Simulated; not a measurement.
# Relaxing carbon (bcc)

Level of theory: DFT, BLYP, plane waves (420 eV) with PAW, scalar-relativistic. (PAW data from PBE, frozen cores regenerated.)

k-point mesh 18×18×18, Fermi-Dirac smearing 0.1 eV, no spin polarisation. Cell and atoms relax.

Starting structure:

```yaml
crystal:
  lattice:
    - [-1.1826249197, 1.1826249197, 1.1826249197]
    - [1.1826249197, -1.1826249197, 1.1826249197]
    - [1.1826249197, 1.1826249197, -1.1826249197]
  atoms:
    - { symbol: C, position: [0.0, 0.0, 0.0] }
hamiltonian:
  xc: blyp
  pseudopotentials:
    kind: paw
    paw:
      C: "pseudopotentials/C.paw"
basis:
  ecutwfc: 420
  fft_grid_basis: typed
kpoints:
  mp_grid: { grid: [18, 18, 18], shift: [0, 0, 0] }
magnetization:
  spin_polarized: false
scf:
  occupations: { method: fermi_dirac, width: 0.1 }
relax:
  max_steps: 60
  f_tol: 0.01
  cell: {}
```

Q: What cell does the relaxation end in?

A: Im-3m with a = 2.464 Å; 7.48 Å³ per atom against 6.62 at the start (13.1 %).

Q: How much energy does the relaxation gain?

A: 50.5 meV per atom.

The BLYP relaxation behind this took 3.6 s of wall time on 2 threads of Arm Neoverse V1. The host was shared, and the program was a development build.
